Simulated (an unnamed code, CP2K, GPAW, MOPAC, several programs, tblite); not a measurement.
## Many methods on one cell: CsH (CsCl type)

CsH (CsCl type), relaxed with r2SCAN in the unnamed code, was computed with several methods. It is cubic, Pm-3m (No. 221); a = 3.813 Å in the conventional setting, 27.72 Å³ an atom. Cs is surrounded by 8 H at 3.30 Å; H is surrounded by 8 Cs at 3.30 Å. All values are calculated for a non-magnetic cell, which may be hypothetical.

```
CELL_PARAMETERS angstrom
3.81309 0.00000 0.00000
0.00000 3.81309 0.00000
0.00000 0.00000 3.81309
ATOMIC_POSITIONS crystal
Cs 0.00000 0.00000 0.00000
H 0.50000 0.50000 0.50000
```

Gaps and times are for a single point on this cell; volume and bulk modulus come from each method's own relaxation or energy curve at fixed shape. Times are rough, from shared hosts (Arm Neoverse V2), and each method has its own mesh and cell size. A dagger marks a closed or tiny gap in a crystal that DFT finds insulating: a failure of the method or a wrong SCF state. GFN1-xTB (tblite): levels, charges or heat of formation failed a check of plausibility, so no values are given. A star marks a curve whose lowest point is an end point. PM6 (MOPAC), PM7 (MOPAC), GFN1-xTB (tblite), GFN2-xTB (tblite) treat a cluster of cells at its zone centre, which samples few k points: where these miss a band edge, the gap comes out too large for that reason alone. Gaps from k meshes are read at a limited set of points (mesh, symmetry points, PBE's band edges), so each method's own least gap may be somewhat smaller. xTB and the PM methods were fitted mostly to molecules, and can miss a solid's gap by electronvolts. Minimal bases can be far off for gaps. PBE/DZVP lies far from plane-wave PBE here, an effect of basis or sampling. d marks a direct gap, i an indirect one (no mark: not told apart), a dash a value that wasn't computed or didn't pass its checks.

```csv
method,kind,gap (eV),own volume (Å³/atom),bulk modulus (GPa),atoms computed,processor time
light PBE (260 eV and a coarse mesh),light plane-wave,2.68 i,28.68,12,2,0.5 s
PM7 (MOPAC),semi-empirical,6.85,–,–,54,–
PM6 (MOPAC),semi-empirical,5.38,–,–,54,–
PBE,semilocal,2.68 i,28.61,12,2,1 s
GFN1-xTB (tblite),tight binding,–,–,–,54,–
GFN2-xTB (tblite),tight binding,3.28,–,–,54,–
r2SCAN,semilocal,3.18 d,27.72,14,2,2.5 s
PBE/SZV (CP2K),small basis,overlap 0.09†,–,–,2,–
PBE/DZVP (CP2K),small basis,0.57 i,24.69*,24*,2,–
PBE/single zeta (GPAW),small basis,2.46 i,–,–,2,–
```

Against r2SCAN (3.18 eV) and with closed or daggered gaps left aside, the nearest gap at the points sampled is that of GFN2-xTB (tblite) (+0.10 eV) and the farthest that of PM7 (MOPAC) (+3.67 eV). r2SCAN is only a yardstick of convenience: semilocal gaps usually lie below measured ones, which GLLB-SC and hybrids aim to mend.

Volumes against r2SCAN's: light PBE (260 eV and a coarse mesh) +3.5 %, PBE +3.2 %.

Runs without a result: GLLB-SC (GPAW) (single point).

Spin-orbit coupling is left out.
